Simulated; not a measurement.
This is a single-point calculation with a plane-wave code on Ga2PN, ordered on the zincblende lattice (Pmn2_1) with 8 atoms a cell; the level of theory is HSE06. The geometry is the r2SCAN minimum.

Input file:
```yaml
crystal:
  lattice:
    - [3.5158545192, 0.0, 0.0]
    - [0.0, 7.127541224, 0.0]
    - [0.0, 0.0, 4.888085267]
  atoms:
    - { symbol: "N", position: [0.0, 0.3981677748, -0.0044085914] }
    - { symbol: Ga, position: [0.5, 0.4024599633, 0.2134539244] }
    - { symbol: "N", position: [0.5, 0.6018322252, 0.4955914086] }
    - { symbol: Ga, position: [0.0, 0.5975400367, 0.7134539244] }
    - { symbol: P, position: [0.0, 0.8628092699, -0.0027878981] }
    - { symbol: Ga, position: [0.5, 0.8398300964, 0.2937425651] }
    - { symbol: P, position: [0.5, 0.1371907301, 0.4972121019] }
    - { symbol: Ga, position: [0.0, 0.1601699036, 0.7937425651] }
kpoints:
  mp_grid: { grid: [4, 2, 4] }
  band_path:
    path:
      - [0.0, 0.0, 0.0]
      - [0.5, 0.0, 0.0]
      - [0.5, 0.5, 0.0]
      - [0.0, 0.5, 0.0]
      - [0.0, 0.0, 0.5]
      - [0.5, 0.0, 0.5]
      - [0.5, 0.5, 0.5]
      - [0.0, 0.5, 0.5]
    npoints: 1
hamiltonian:
  xc: hse06
scf:
  occupations: { method: fermi_dirac, width: 0.02 }
  n_extra_bands: 6
output:
  forces: true
  stress: true
  eigenvalues: true
```

Command: `dft run input.yaml --threads 4 --pin off --max-ram 6451MiB --backend cpu --events-out ev --progress --plain --runs-dir out`.

Task: What wall time did it need on 4 threads of Arm Neoverse V2 (shared host), and how much host memory at the peak?

Result: About 75 s, with a peak of 2 GiB.

What the program printed (shortened):
```
scf.n_extra_bands = 6 over 36 filled bands (N_el = 72.0): the run solves 42 bands
Functional definition: HSE06
Crystal: 8 atoms, lattice volume = 122.492 Å³
Basis set: ecut = 420 eV, 2389 PW (Γ)
Symmetry: 4 space group operations
Space group: Pmn21 (ITA 31)
k-points: 18 of 32 (time reversal used)
[warm-up without exact exchange]
SCF iter   1: HF=-17413.444400 eV  Δρ=2.71e-3  dr2=1.87e-2
SCF iter   2: HF=-17413.444563 eV  Δρ=1.41e-3  dr2=5.54e-3
SCF iter   3: HF=-17413.444101 eV  Δρ=5.83e-4  dr2=1.82e-3
SCF iter   4: HF=-17413.443906 eV  Δρ=2.70e-4  dr2=2.23e-4
SCF iter   5: HF=-17413.443925 eV  Δρ=2.15e-4  dr2=7.25e-5
SCF iter   6: HF=-17413.443886 eV  Δρ=8.64e-5  dr2=1.60e-5
SCF iter   7: HF=-17413.443885 eV  Δρ=3.38e-5  dr2=1.88e-6
SCF iter   8: HF=-17413.443886 eV  Δρ=1.52e-5  dr2=3.07e-7
SCF iter   9: HF=-17413.443886 eV  Δρ=1.02e-5  dr2=1.29e-7
SCF iter  10: HF=-17413.443886 eV  Δρ=3.18e-6  dr2=1.30e-8
SCF iter  11: HF=-17413.443886 eV  Δρ=9.88e-7  dr2=1.42e-9
SCF iter  12: HF=-17413.443886 eV  Δρ=3.86e-7  dr2=1.67e-10
SCF 1 converged in 12 iterations: F = -17413.443886 eV  dr2 = 1.67e-10
[exact exchange on]
Exchange kernel: α = 0.2500, screened, ω = 0.2079 Å⁻¹, Wigner–Seitz truncation, v(0) = 1027.5169 eV·Å³, q-mesh 4×2×4
SCF iter   1: HF=-17416.419687 eV  Δρ=1.53e-2  dr2=1.11e-1
SCF iter   2: HF=-17416.394298 eV  Δρ=5.42e-3  dr2=1.65e-2
SCF iter   3: HF=-17416.395759 eV  Δρ=2.19e-3  dr2=2.11e-3
SCF iter   4: HF=-17416.395865 eV  Δρ=6.10e-4  dr2=4.16e-4
SCF iter   5: HF=-17416.395672 eV  Δρ=1.15e-4  dr2=4.84e-5
SCF iter   6: HF=-17416.395656 eV  Δρ=5.14e-5  dr2=6.83e-6
SCF 2 stopped early in 6 iterations: F = -17416.395650 eV  dr2 = 6.83e-6
hybrid outer 1: dexx = +4.019e-2 eV, tail = 1.25e-4 eV
SCF iter   1: HF=-17416.394639 eV  Δρ=7.80e-5  dr2=8.13e-6
SCF iter   2: HF=-17416.394643 eV  Δρ=4.27e-5  dr2=2.68e-6
SCF iter   3: HF=-17416.394643 eV  Δρ=1.58e-5  dr2=6.46e-7
SCF iter   4: HF=-17416.394643 eV  Δρ=6.92e-6  dr2=4.95e-8
SCF iter   5: HF=-17416.394643 eV  Δρ=2.26e-6  dr2=6.27e-9
SCF iter   6: HF=-17416.394643 eV  Δρ=6.06e-7  dr2=4.96e-10
SCF 3 converged in 6 iterations: F = -17416.394643 eV  dr2 = 4.96e-10
hybrid outer 2: dexx = +3.583e-6 eV, tail = 6.28e-8 eV, Δε = 4.27e-3 eV, ΔF = 6.02e-3 eV/Å
hybrid SCF converged: 2 outer / 12 inner (+12 warm-up)
Free energy (F): -17416.394642 eV
Fermi energy:    9.457422 eV
--- Forces (eV/Å), atoms counted from 1 ---
  atom   1  N       0.00000    -0.01582    -0.01460
  atom   2  Ga      0.00000      0.04685    -0.02970
  atom   3  N       0.00000      0.01582    -0.01460
  atom   4  Ga      0.00000    -0.04685    -0.02970
  atom   5  P       0.00000      0.03747    -0.03451
  atom   6  Ga      0.00000    -0.05927      0.07883
  atom   7  P       0.00000    -0.03747    -0.03451
  atom   8  Ga      0.00000      0.05927      0.07883
--- Stress (GPa, compression-positive) ---
        0.481679       0.000000       0.000000
        0.000000       0.714422       0.000000
        0.000000       0.000000      -0.023670
  P = ⅓ Tr σ = 0.3908 GPa (3.908 kbar)
```

The file bands.tsv (bands near the Fermi energy, numbered from 0, rounded):
```tsv
# k_distance	band_31	band_32	band_33	band_34	band_35	band_36	band_37	band_38	band_39
# fermi_ev = 9.457440
# [0, 0, 0] at k_distance = 0.000000
# [0.5, 0, 0] at k_distance = 0.893550
# [0.5, 0.5, 0] at k_distance = 1.334318
# [0, 0.5, 0] at k_distance = 2.227869
# [0, 0, 0.5] at k_distance = 3.007192
# [0.5, 0, 0.5] at k_distance = 3.900742
# [0.5, 0.5, 0.5] at k_distance = 4.341510
# [0, 0.5, 0.5] at k_distance = 5.235061
# levels_relative_to = fermi_ev
0.000	-3.639	-2.062	-1.871	-1.837	-0.570	0.456	0.842	2.517	4.253
0.894	-4.643	-3.979	-3.979	-2.680	-2.680	1.317	1.317	2.666	2.666
1.334	-5.002	-3.946	-3.946	-3.666	-3.666	2.671	2.671	2.942	2.942
2.228	-3.819	-3.370	-2.415	-2.048	-0.456	1.783	1.977	2.754	3.804
3.007	-3.827	-2.345	-2.345	-1.508	-1.508	1.850	1.850	3.117	3.117
3.901	-5.532	-2.868	-2.868	-2.750	-2.750	1.822	1.822	4.545	4.545
4.342	-4.940	-3.991	-3.991	-3.159	-3.159	3.506	3.506	3.852	3.852
5.235	-3.906	-2.513	-2.513	-1.564	-1.564	2.203	2.203	3.834	3.834
```
In order the rows are Γ, X, S, Y, Z, U, R, T.

The HSE06 gap is indirect, 0.91 eV (Y to Γ), below the direct gap of 1.03 eV at Γ. With the atoms held, the mean pressure is +0.4 GPa (compression positive). (The program warns that its thresholds are loose for a hybrid's stress.) The largest force is 0.10 eV/Å.

Simulation only: spin-unpolarised, and no claim that this is the phase found in nature.

The meshes of the hybrids are coarse, so their gaps aren't converged to the digits shown.
